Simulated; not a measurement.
The elements of this relaxed trial crystal are hidden behind letters.

```
lattice vectors (Å)
   4.2697    0.0000    0.0000
   0.0000    4.2697    0.0000
   0.0000    0.0000   12.1620
fractional positions
X 0.5000 0.5000 0.0000
Z 0.0000 0.0000 0.2402
Z 0.5000 0.5000 0.5000
Z 0.0000 0.0000 0.7598
Q 0.5000 0.0000 0.3700
Q 0.0000 0.5000 0.6300
Q 0.5000 0.0000 0.8909
Q 0.0000 0.5000 0.1091
```

The calculation used DFT PBE, scalar-relativistic, plane waves, PAW. Settings of the last relaxation (8-atom cell): 420 eV, 6×6×4 k points, Gaussian smearing of 0.02 eV, no spin polarisation.

* Space group: P-4m2 (No. 115)
* Conventional cell: a = 4.270 Å, c = 12.162 Å
* Volume per atom: 27.71 Å³
* Density: 5.36 g/cm³
* Formation energy: −0.422 eV/atom
* Gap on the 6×6×4 mesh of the 8-atom cell: 1.51 eV

Energies are uncorrected and count from the elements' standard states at the same level.

Question: X is an s-block element of period 2, Z is a d-block element of period 4 and Q is a p-block element of period 5. Which elements are they?

Answer: X = Be, Z = Zn, Q = Te, so the formula is BeZn3Te4. Density times volume gives a mean mass of 5.36 × 27.71/1.6605 = 89.4 u per atom, and this set has 89.4 u. Among the elements that the hints allow, noble gases aside, only these give it. Be has 4 Te at 2.51 Å; Zn on a site of symmetry 2mm is surrounded by 4 Te at 2.66 Å; Te on its first site is surrounded by 4 Zn at 2.66 Å; 2 more sites not described.

These runs have no spin–orbit coupling, which can matter for Te. Kohn–Sham gaps at this level usually fall short of measured ones. The missing spin–orbit coupling can work the other way here. A structure relaxed within its symmetry needn't be a true minimum.

Wall times with 8 atoms in the input, where recorded: PBE single point, 20 s; PBE cell relaxation (2 runs), 1.9 to 5.4 min each. They ran on one thread of Intel Xeon at 2.5 GHz (Skylake/Cascade Lake). Launch command: `dft run input.yaml --threads 1 --pin off --max-ram 2560MiB --backend cpu --events-out ev --progress --plain --runs-dir out`. Each time covers all that its run computed. The hosts were shared, and the program was a development build.
